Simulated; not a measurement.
## The blue phosphorene monolayer under a gate

Aim: charge, voltage and capacitance of the blue phosphorene monolayer in a field-effect set-up.

Main program and level: unnamed code; plane-wave DFT, PBE-D3(BJ), built-in PAW.

### 1. The structure

The cell holds 2 atoms: 2 P. Its edges and angles: a = 3.280 Å, b = 3.280 Å, c = 33.440 Å, α = 90.0°, β = 90.0°, γ = 120.0°. Vacuum lies along c.

### 2. Relaxing the slab

The starting cell is a guess, so the in-plane lattice and the atoms are relaxed first, with the slab cut off from its images along the normal.

input.yaml

```yaml
crystal:
  lattice:
    - [3.28, 0.0, 0.0]
    - [-1.64, 2.8405633244, 0.0]
    - [0.0, 0.0, 33.4399999991]
  atoms:
    - { symbol: P, position: [0.6666666667, 0.3333333333, 0.4814593302] }
    - { symbol: P, position: [0.3333333333, 0.6666666667, 0.5185406698] }
  periodic: [true, true, false]
kpoints:
  mp_grid: { grid: [12, 12, 1] }
hamiltonian:
  xc: pbe
  dispersion: d3bj
scf:
  occupations: { method: fermi_dirac, width: 0.05 }
  convergence: { dr2_threshold: 1.0e-09 }
relax:
  f_tol: 0.004
  max_steps: 90
  cell: {}
output:
  write_potential: true
  write_density: true
  volumetric_format: npy
```

Started as:

```sh
$ dft run input.yaml --threads 4 --pin off --max-ram 8192MiB --backend cpu --events-out ev --progress --plain --runs-dir out
```

Numbers of over 12 decimals in the logs are rounded to 6 here.

Log:

```text
Warning: relax.cell: scf.convergence.dr2_threshold = 1e-9 eV is looser than the 1.58305999271e-10 eV advised for a relaxation that steers and ends on the stress (1e-10 eV for each atom of the cell: 2, times the square of relax.cell.stress_2d_tol = 0.05 N/m over 11.2 Å (the atoms' height at the walk's start and 5 Å past either face), 4.448e-2 GPa, over a crystal's default 0.05). What an SCF threshold leaves in a stress goes as its square root, and in the free energy as the threshold itself, and one threshold admits the most on a small cell: [figures from the program's tests cut] Set scf.convergence.dr2_threshold to 1.58305999271e-10 eV or tighter. [rest of the remark cut]
Engine: dft, aarch64-unknown-linux-gnu
Pseudopotentials: kind: paw
Pseudopotential: P, paw, valence charge 5, recommended cutoff 420 eV (normal), P.paw
Functional definition: PBE
  parameter kappa = 0.804
  parameter beta = 0.066725
  exchange = pbe_x(kappa = kappa, mu = beta*pi^2/3)
  correlation = pbe_c(beta = beta)
Crystal: 2 atoms, lattice volume = 311.562 Å³
Basis set: ecut = 420 eV, 6231 PW (Γ), exchange–correlation on 48×48×450 points (8 copies of the dense FFT grid, shifted against one another)
Bands: 9, of which v1, the nominal top of the filled ones, is band 5 counted from 1 (4 counted from 0)
Symmetry: 12 space group operations
Space group: P-3m1 (ITA 164), of the structure as read, at distance tolerance 6.8e-5 Å
k-points: 19 of 144
Non-local potential: P, projectors of the file, l = 0: 2, l = 1: 2, l = 2: 2
PAW form: soft (Blöchl's): semilocal exchange-correlation on the pseudo side does not see the compensation charge
PAW one-centre angular grid: P, 110 points (default); XC on 64 Gauss nodes
Initial density: superposition of atomic densities (neutral atoms: chi_scale 0, normalization atom), corrected by the library's trained network
Initial wavefunctions: pseudopotential atomic-orbital guess
Functional: x = pbe(κ = 0.804, μ = 0.219515), c = pbe(β = 0.066725)
SCF iter   1: F=—  HF=-1511.745278 eV  |F-HF|=—  |Δ(HF+E_count)|=         —  Δρ=1.12e-3  dr2=4.33e-3  ethr=1.77e-3  ⟨swp⟩=12.6  Hψ=2429  notcnv=0
preconditioner: auto → none  [insulator: Δε(μ)=1.877 eV  Ē_g=10.017 eV  σ=0.050 eV  W_gap=1.00  n_scr=16 (ndim 8)  ℏωp=6.7 eV  f_vac=0.817  D(μ)=0.00/eV (n_scr^D=0)  ε∞_Penn≈1.4]
SCF iter   2: F=—  HF=-1511.744160 eV  |F-HF|=—  |Δ(HF+E_count)|=   1.12e-3  Δρ=4.20e-4  dr2=4.44e-4  ethr=4.33e-5  ⟨swp⟩=3.6  Hψ=559  notcnv=0
SCF iter   3: F=—  HF=-1511.744158 eV  |F-HF|=—  |Δ(HF+E_count)|=   2.72e-6  Δρ=8.81e-5  dr2=1.10e-5  ethr=4.44e-6  ⟨swp⟩=2.8  Hψ=350  notcnv=0
SCF iter   4: F=—  HF=-1511.744176 eV  |F-HF|=—  |Δ(HF+E_count)|=   1.81e-5  Δρ=1.57e-5  dr2=3.24e-7  ethr=1.10e-7  ⟨swp⟩=2.8  Hψ=328  notcnv=0
SCF iter   5: F=—  HF=-1511.744150 eV  |F-HF|=—  |Δ(HF+E_count)|=   2.55e-5  Δρ=1.83e-6  dr2=5.40e-9  ethr=3.24e-9  ⟨swp⟩=3.6  Hψ=353  notcnv=0
SCF iter   6: F=-1511.744150 eV  HF=-1511.744150 eV  |F-HF|=5.01e-10  |Δ(HF+E_count)|=   9.05e-9  Δρ=1.33e-7  dr2=3.08e-11  ethr=1.00e-11  ⟨swp⟩=12.3  Hψ=1255  notcnv=0
SCF 1 converged in 6 iterations: F = -1511.744150 eV  dr2 = 3.08e-11
  greatest PAW one-centre occupation: 0.818 electrons in one spin orbital (limit 2), on the P atom at site 1 (counted from 0), in its partial waves of l = 0
relax step   1: F+E_penalty+E_count = -1511.74415038 eV  Δ(F+E_penalty+E_count) = +0.000e0 eV  max|allowed force component| = 2.329e-3 eV/Å  Δτ_max = 0.0000 Å  P = -0.707 N/m  Ω = 311.562 Å³  fix = [c, alpha, beta]  reactions: c +0.000 N/m  (6 SCF iters, accepted)
Crystal: 2 atoms, lattice volume = 307.785 Å³
Basis set: ecut = 420 eV, 6147 PW (Γ), exchange–correlation on 48×48×450 points (8 copies of the dense FFT grid, shifted against one another)
Initial density: handed on by an earlier stage of this run
Initial wavefunctions: those handed on with the density
iter 1 solved again at ethr=1.17e-5 eV; its pass at ethr=3.10e-3 eV (dr2=1.17e-3 eV) is discarded
SCF iter   1: F=—  HF=-1511.747169 eV  |F-HF|=—  |Δ(HF+E_count)|=         —  Δρ=3.84e-4  dr2=1.07e-3  ethr=1.17e-5  ⟨swp⟩=3.5  Hψ=2044  notcnv=0
preconditioner: auto → none  [insulator: Δε(μ)=1.973 eV  Ē_g=10.048 eV  σ=0.050 eV  W_gap=1.00  n_scr=16 (ndim 8)  ℏωp=6.7 eV  f_vac=0.814  D(μ)=0.00/eV (n_scr^D=0)  ε∞_Penn≈1.4]
SCF iter   2: F=—  HF=-1511.746747 eV  |F-HF|=—  |Δ(HF+E_count)|=   4.22e-4  Δρ=1.04e-4  dr2=2.13e-5  ethr=1.07e-5  ⟨swp⟩=2.0  Hψ=241  notcnv=0
SCF iter   3: F=—  HF=-1511.746743 eV  |F-HF|=—  |Δ(HF+E_count)|=   4.44e-6  Δρ=4.67e-5  dr2=3.75e-6  ethr=2.13e-7  ⟨swp⟩=3.0  Hψ=321  notcnv=0
SCF iter   4: F=—  HF=-1511.746743 eV  |F-HF|=—  |Δ(HF+E_count)|=   7.53e-7  Δρ=6.03e-6  dr2=1.03e-7  ethr=3.75e-8  ⟨swp⟩=2.8  Hψ=294  notcnv=0
SCF iter   5: F=—  HF=-1511.746717 eV  |F-HF|=—  |Δ(HF+E_count)|=   2.67e-5  Δρ=9.67e-7  dr2=5.47e-9  ethr=1.03e-9  ⟨swp⟩=3.5  Hψ=351  notcnv=0
SCF iter   6: F=-1511.746717 eV  HF=-1511.746717 eV  |F-HF|=4.21e-11  |Δ(HF+E_count)|=   1.93e-9  Δρ=1.80e-7  dr2=1.06e-10  ethr=1.00e-11  ⟨swp⟩=11.5  Hψ=1179  notcnv=0
SCF 2 converged in 6 iterations: F = -1511.746717 eV  dr2 = 1.06e-10
relax step   2: F+E_penalty+E_count = -1511.74671675 eV  Δ(F+E_penalty+E_count) = -2.566e-3 eV  max|allowed force component| = 1.456e-1 eV/Å  Δτ_max = 0.0065 Å  P = -0.272 N/m  Ω = 307.785 Å³  energy of the carried Pulay correction = +6.231e-5 eV  fix = [c, alpha, beta]  reactions: c -0.000 N/m  (6 SCF iters, accepted)
Crystal: 2 atoms, lattice volume = 304.147 Å³
Basis set: ecut = 420 eV, 6039 PW (Γ), exchange–correlation on 48×48×450 points (8 copies of the dense FFT grid, shifted against one another)
iter 1 solved again at ethr=7.34e-6 eV; its pass at ethr=3.10e-3 eV (dr2=7.34e-4 eV) is discarded
SCF iter   1: F=—  HF=-1511.744868 eV  |F-HF|=—  |Δ(HF+E_count)|=         —  Δρ=5.07e-4  dr2=7.46e-4  ethr=7.34e-6  ⟨swp⟩=4.2  Hψ=2162  notcnv=0
preconditioner: auto → none  [insulator: Δε(μ)=1.958 eV  Ē_g=10.161 eV  σ=0.050 eV  W_gap=1.00  n_scr=16 (ndim 8)  ℏωp=6.7 eV  f_vac=0.814  D(μ)=0.00/eV (n_scr^D=0)  ε∞_Penn≈1.4]
SCF iter   2: F=—  HF=-1511.744669 eV  |F-HF|=—  |Δ(HF+E_count)|=   1.99e-4  Δρ=2.05e-4  dr2=1.00e-4  ethr=7.34e-6  ⟨swp⟩=2.0  Hψ=250  notcnv=0
SCF iter   3: F=—  HF=-1511.744654 eV  |F-HF|=—  |Δ(HF+E_count)|=   1.53e-5  Δρ=2.79e-5  dr2=1.24e-6  ethr=1.00e-6  ⟨swp⟩=2.6  Hψ=292  notcnv=0
SCF iter   4: F=—  HF=-1511.744630 eV  |F-HF|=—  |Δ(HF+E_count)|=   2.40e-5  Δρ=4.28e-6  dr2=9.00e-8  ethr=1.24e-8  ⟨swp⟩=3.3  Hψ=345  notcnv=0
SCF iter   5: F=—  HF=-1511.744630 eV  |F-HF|=—  |Δ(HF+E_count)|=   1.72e-8  Δρ=1.21e-6  dr2=3.05e-9  ethr=9.00e-10  ⟨swp⟩=2.9  Hψ=299  notcnv=0
SCF iter   6: F=-1511.744630 eV  HF=-1511.744630 eV  |F-HF|=9.19e-11  |Δ(HF+E_count)|=  6.81e-10  Δρ=2.29e-7  dr2=7.65e-11  ethr=1.00e-11  ⟨swp⟩=11.7  Hψ=1187  notcnv=0
SCF 3 converged in 6 iterations: F = -1511.744630 eV  dr2 = 7.65e-11
relax step   3: F+E_penalty+E_count = -1511.74462957 eV  Δ(F+E_penalty+E_count) = +2.087e-3 eV  max|allowed force component| = 2.754e-1 eV/Å  Δτ_max = 0.0104 Å  P = +0.533 N/m  Ω = 304.147 Å³  energy of the carried Pulay correction = +1.230e-4 eV  fix = [c, alpha, beta]  (6 SCF iters, rejected (line search))
[...]
relax step   4: F+E_penalty+E_count = -1511.74759803 eV  Δ(F+E_penalty+E_count) = -8.813e-4 eV  max|allowed force component| = 2.732e-3 eV/Å  Δτ_max = 0.0036 Å  P = -0.008 N/m  Ω = 306.563 Å³  energy of the carried Pulay correction = +8.263e-5 eV  fix = [c, alpha, beta]  reactions: c -0.000 N/m  (6 SCF iters, accepted)
Initial wavefunctions: pseudopotential atomic-orbital guess (no wavefunctions were taken with the density)
iter 1 solved again at ethr=2.84e-6 eV; its pass at ethr=3.10e-3 eV (dr2=2.84e-4 eV) is discarded
SCF iter   1: F=—  HF=-1511.747553 eV  |F-HF|=—  |Δ(HF+E_count)|=         —  Δρ=4.21e-6  dr2=5.65e-9  ethr=2.84e-6  ⟨swp⟩=4.6  Hψ=3106  notcnv=0
eigensolver tolerance schedule: the retry pair's looser diagonalisation over-reported the residual by 50344.46 of it (diagonalisation noise at an unbounded share of the residual, at the tolerance the schedule requests for it); recorded, not acted on — ethr = c·dr2/N_el stays at c = 1.0e-1
preconditioner: auto → none  [insulator: Δε(μ)=1.980 eV  Ē_g=10.079 eV  σ=0.050 eV  W_gap=1.00  n_scr=16 (ndim 8)  ℏωp=6.7 eV  f_vac=0.814  D(μ)=0.00/eV (n_scr^D=0)  ε∞_Penn≈1.4]
SCF iter   2: F=—  HF=-1511.747527 eV  |F-HF|=—  |Δ(HF+E_count)|=   2.55e-5  Δρ=2.21e-6  dr2=1.74e-9  ethr=5.65e-11  ⟨swp⟩=6.1  Hψ=608  notcnv=0
SCF iter   3: F=-1511.747527 eV  HF=-1511.747527 eV  |F-HF|=2.39e-9  |Δ(HF+E_count)|=   1.15e-8  Δρ=9.16e-7  dr2=2.84e-10  ethr=1.00e-11  ⟨swp⟩=16.1  Hψ=1628  notcnv=0
SCF 5 converged in 3 iterations: F = -1511.747527 eV  dr2 = 2.84e-10
relax step   5: F+E_penalty+E_count = -1511.74752747 eV  Δ(F+E_penalty+E_count) = +7.056e-5 eV  max|allowed force component| = 2.686e-3 eV/Å  Δτ_max = 0.0000 Å  P = -0.011 N/m  Ω = 306.563 Å³  fix = [c, alpha, beta]  reactions: c -0.000 N/m  stress off target by 1.06e-2 N/m on what of the cell is left free  SCF on the basis re-selected at this cell (its energy is not comparable with the rows above)  (3 SCF iters)
basis re-selected at this cell: Δ(F+E_penalty+E_count) = +7.056e-5 eV, ΔP = -0.002 N/m vs the last step (what re-selecting the basis moved, of the pressure what is left beyond the Pulay correction that the steps carried, after the strain that the cell walked since its last selection, with what the two solves' SCF thresholds leave and, on support functions, any second-order correction that the steps lacked; it is no m [...]
WARN: The output density's exchange-correlation potential varies sharply where the density is thin. Do not read a vacuum level from v_tot or v_xc, or from such a field of the output density. On a cell that repeats whose density bears no net charge and no dipole along the vacuum's axis use v_es (v_loc + v_h of the components); under efield.dipole_correction with no amplitude use v_es + v_field, which holds any externa [...]
SCF converged after 3 iterations
Free energy (F): -1511.747527 eV
Harris-Foulkes:  -1511.747527 eV  (|F-HF|=2.39e-9)
Internal energy: -1511.747527 eV  (E = F + TS)
E sigma→0 (E₀):  -1511.747527 eV
Fermi energy:    -5.183369 eV
--- Per-component energies (eV) ---
  E_band       = -113.859628
  E_kinetic    = 139.160972
  E_local      = -7396.744453  (includes V_loc(G=0)·N_el)
  E_nonlocal   = 68.018352
  E_hartree    = 3605.505519
  E_xc         = -122.036770
  E_vxc        = -120.221589  (∫ρ·V_xc dr)
  E_paw        = -1138.685960  (= ΣΔE_a)
  E_vpaw       = -15.083920  (= ΣTr[D̂ρ^β])
  E_aug_tail   = 0.000007  (compensation charges beyond the density's cutoff)
  E_ewald      = 3333.462341
  E_disp       = -0.427535  (pairwise vdW)
  E_smearing   = -0.000000  (= −TS)
  E_closure    = -0.000000  (closes the sum)
  Σ components = -1511.747527   (vs F -1511.747527, Δ=0.00e0)
--- Forces (eV/Å), atoms counted from 1 ---
  atom   1  P      0.00000000     0.00000000     0.00268616
  atom   2  P      0.00000000    -0.00000000    -0.00268616
  max |Σ_I F_I| component: 0.00e0 eV/Å
--- 2D stress c σ (N/m, compression-positive) ---
       -0.010635       0.000000       0.000000
        0.000000      -0.010635       0.000000
        0.000000       0.000000      -0.000000
  P = ½ c Tr σ = -0.0106 N/m
--- Band table (eV; the first three rows and the last of 19) ---
  k-point 0: bands = ["-20.3977", "-12.6358", "-6.6414", "-6.1979", "-6.1979", "-2.1705", "-2.1688", "-2.1688", "-0.8365"]
  k-point 1: bands = ["-20.2838", "-12.5559", "-7.0988", "-6.5722", "-6.4548", "-2.4777", "-1.8430 (-1.8430°)", "-1.3274", "-0.6835"]
  k-point 2: bands = ["-19.9440", "-12.3581", "-8.7293", "-7.0066", "-6.3939", "-3.1673", "-1.1942 (-1.1942°)", "-0.4605", "-0.2418"]
  k-point 18: bands = ["-15.8188", "-15.8188", "-11.5770", "-7.9030", "-7.9030", "-4.0386", "-0.6151", "-0.6151", "2.1625"]
  ° read free of the cell's end (the report's vacuum.weakly_bound_levels)
--- Relaxed structure (4 steps of the walk, 3 accepted, 1 SCFs on fresh bases) ---
  F+E_penalty+E_count = -1511.74752747 eV   max|allowed force component| = 2.686e-3 eV/Å   (the final SCF, on the basis selected at the relaxed cell)
  cell:  # Å, volume = 306.5628 Å³
    - [3.253578, 0, 0]
    - [-1.626789, 2.817681, 0]
    - [0, 0, 33.4399999991]
  atoms:
    - { symbol: P, position: [0.666667, 0.333333, 0.481372] }
    - { symbol: P, position: [0.333333, 0.666667, 0.518628] }
```

The job ended after 4.9 s (4 threads of Arm Neoverse V1, shared host; peak memory 0.54 GiB; 18 s of CPU time).

Relaxation path:

```
step  energy less that of the first step (eV)  largest force component (eV/Å)  volume (Å³)
   1                                   0.0000                          0.0023       311.56
   2                                  -0.0026                          0.1456       307.78
   3                                  -0.0005                          0.2754       304.15
   4                                  -0.0034                          0.0027       306.56
  5*                                  -0.0034                          0.0027       306.56
```

Relaxation steps marked * repeat the geometry before them on a plane-wave basis chosen anew for their cell, so energy and pressure can jump there. Relaxation step 3 was tried and not accepted.

The run keeps the 12 symmetry operations that it works with, so distortions that break them were not tested.

```
cell as run  before  after  change
      a (Å)   3.280  3.254  -0.8 %
      b (Å)   3.280  3.254  -0.8 %
```

Final coordinates:

```
P
1.0
     3.25358    0.00000    0.00000
    -1.62679    2.81768    0.00000
     0.00000    0.00000   33.44000
P
2
Direct
  0.66667 0.33333 0.48137
  0.33333 0.66667 0.51863
```

This step gave:

```yaml
gap_on_the_k_mesh: 1.980 eV
```

The lattice constant a goes from 3.280 to 3.254 Å.

(Part 1 of 4 ends here.)

[Logs are printed without paths, hosts, clocks, repeated set-up lines and the standing remarks that a program may print on its own settings, such as how far it seeks lower states.]

[Hosts, paths, dates, database ids (printed as entryN), source tags and the programs' standing remarks are cut or masked in the printed files.]

[Maps of the electrostatic potential energy from the program leave out the sawtooth potential of an applied field or a dipole correction, so their vacuum need not be flat; planar profiles and work functions include it.]
